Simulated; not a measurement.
Theory: DFT PBE, scalar-relativistic, plane waves, PAW. All cells share a 420 eV cutoff and Γ-centred k meshes spaced about 0.3 Å⁻¹ or finer (0.25 for metals, 2π included). No spin polarisation in the final relaxations.

All energies are static (0 K, no zero-point motion). All come from trial cells, and lower structures may exist.

Task: Which of these relaxed structures of ZnCdSe₂ is the lowest in energy?
A.

```
CELL_PARAMETERS angstrom
-2.99021 2.99021 5.91016
2.99021 -2.99021 5.91016
2.99021 2.99021 -5.91016
ATOMIC_POSITIONS crystal
Zn 0.00000 0.00000 0.00000
Zn 0.75000 0.25000 0.50000
Cd 0.25000 0.75000 0.50000
Cd 0.50000 0.50000 0.00000
Se 0.65178 0.62500 0.52678
Se 0.87500 0.34822 0.97322
Se 0.09822 0.12500 0.47322
Se 0.37500 0.90178 0.02678
```

B.

```
CELL_PARAMETERS angstrom
2.10509 1.21537 6.92396
-2.10509 1.21537 6.92396
0.00000 -2.43074 6.92396
ATOMIC_POSITIONS crystal
Zn 0.00037 0.00037 0.00037
Cd 0.49849 0.49849 0.49849
Se 0.88123 0.88123 0.88123
Se 0.36991 0.36991 0.36991
```

C.

```
CELL_PARAMETERS angstrom
4.13652 0.00000 0.00000
-2.06826 3.58233 0.00000
0.00000 0.00000 6.70531
ATOMIC_POSITIONS crystal
Zn 0.66667 0.33333 0.21443
Cd 0.00000 0.00000 0.74652
Se 0.33333 0.66667 0.07877
Se 0.66667 0.33333 0.58117
```

Result: A. It has the chalcopyrite type, space group I-42d (No. 122); the next, B, with Zn and Cd ordered on zinc blende sites, space group R3m (No. 160), lies 20 meV/atom higher. Counting Se atoms around Cd and Zn (those within 1.25 times the shortest such distance or 1.15 times the sum of covalent radii), the lowest and the next both have Zn 4, Cd 4.

With atoms moved at random, I-42d came back. Without a clear test, and held by symmetry: R3m and P3m1.

Some types were kept out of the candidates beforehand, so the set may lack a known form.

Cost: 6 of the runs behind this (PBE cell relaxation; inputs of 4 to 8 atoms) took 18 s to 2.9 min of wall time each (median 37 s), on one thread of Arm Neoverse V2. Launch command: `dft run input.yaml --threads 1 --pin off --max-ram 2560MiB --backend cpu --events-out ev --progress --plain --runs-dir out`. The hosts were shared, so the times are rough. The program was a development build.
